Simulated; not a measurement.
# What DFT gives for Ca3AsN

```
CELL_PARAMETERS angstrom
4.84377 0.00000 0.00000
0.00000 4.84377 0.00000
0.00000 0.00000 4.84377
ATOMIC_POSITIONS crystal
Ca 0.00000 0.50000 0.50000
Ca 0.50000 0.00000 0.50000
Ca 0.50000 0.50000 0.00000
N 0.50000 0.50000 0.50000
As 0.00000 0.00000 0.00000
```

Level: PBE, no spin polarisation; 420 eV; 5×5×5 Γ-centred mesh; gaussian occupations (width 0.0174 eV); the program, fixed geometry.

**Charges.** Bader charges in e: Ca +1.35, As -2.05, N -2.00. In the mean Ca gives up most and As takes most.
**Electronic structure.** The gap is 0.79 eV, direct at the points sampled. A semilocal functional usually gives too small a gap.
**Forces.** The forces vanish by the symmetry of the sites.
**Stress.** The pressure is -2.8 GPa (compression positive), so with the atoms held at these fractions the cell would first shrink.
**Contacts.** Ca–N at 2.42 Å: least valence density 0.29 e/Å³ and ELF 0.14 there, a closed-shell (ionic or weak) contact. As–Ca at 3.43 Å: least valence density 0.08 e/Å³ and ELF 0.08 there, a closed-shell (ionic or weak) contact. Both are smooth PAW fields, read partly inside the augmentation spheres.
**Formation energy.** -1.08 eV an atom against the elements' usual phases (free molecules for gases, crystals otherwise, with no correction for O₂ or N₂), so it is bound against them; other compounds may still compete. Relaxing would lower it.

Origin: a known structure type with other elements, at an estimated volume, so it need not be a known compound.

Cost: the run behind this (5 atoms in its input) took 24 s on one thread (processor not recorded). The program was a development build.
